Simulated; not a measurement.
Method: DFT PBE, scalar-relativistic, plane waves, PAW. Settings: cutoff 420 eV, Γ-centred meshes spaced at most about 0.3 Å⁻¹, and about 0.25 Å⁻¹ or finer for metals (2π included), Gaussian smearing. No spin polarisation.

All energies are static (0 K, no zero-point motion).

Compare these two cells of Al3H, each relaxed at this level.

1. Space group Pma2 (No. 28), orthorhombic, a = 5.660 Å, b = 4.645 Å, c = 4.718 Å. Around Al on a site of symmetry m lie 1 H at 1.81 Å and 7 Al at 2.76–2.83 Å; around Al on a second site of symmetry m lie 1 H at 1.79 Å, 7 Al at 2.73–2.87 Å and 1 H at 2.86 Å; Al on a site of symmetry 2 has 10 Al at 2.73–2.83 Å; around H lie 2 Al at 1.79–1.81 Å.

2. Space group P-6m2 (No. 187), hexagonal, a = 2.841 Å, c = 7.668 Å. Al on a site of symmetry -6m2 is surrounded by 12 Al at 2.84–2.90 Å; Al on a site of symmetry 3m has 3 H at 2.18 Å and 10 Al at 2.84–2.90 Å; H has 6 Al at 2.18 Å.

Problem. Which would you expect to be lower, and how large is the difference?

Solution. Cell 1 is lower, by 58 meV/atom. Cell 1 has space group Pma2 (No. 28), 15.5 Å³/atom and no gap on its mesh; cell 2 has space group P-6m2 (No. 187), 13.4 Å³/atom and no gap. Counting Al atoms around H (those within 1.25 times the shortest such distance or 1.15 times the sum of covalent radii; the shortest distance is added where it is long for a bond), cell 1 has H 2 and cell 2 has H 6 from 2.2 Å. The lower one is the more open, so pressure narrows the difference. Even the lower one lies +0.17 eV/atom against the reference forms of the elements (uncorrected), so neither is stable at this level. Origin: cell 1, invented, then shaken at random and relaxed again; cell 2, invented.

With hydrogen, zero-point motion can shift such differences by 10 meV/atom or more. Cells relaxed within their symmetry can be saddle points.
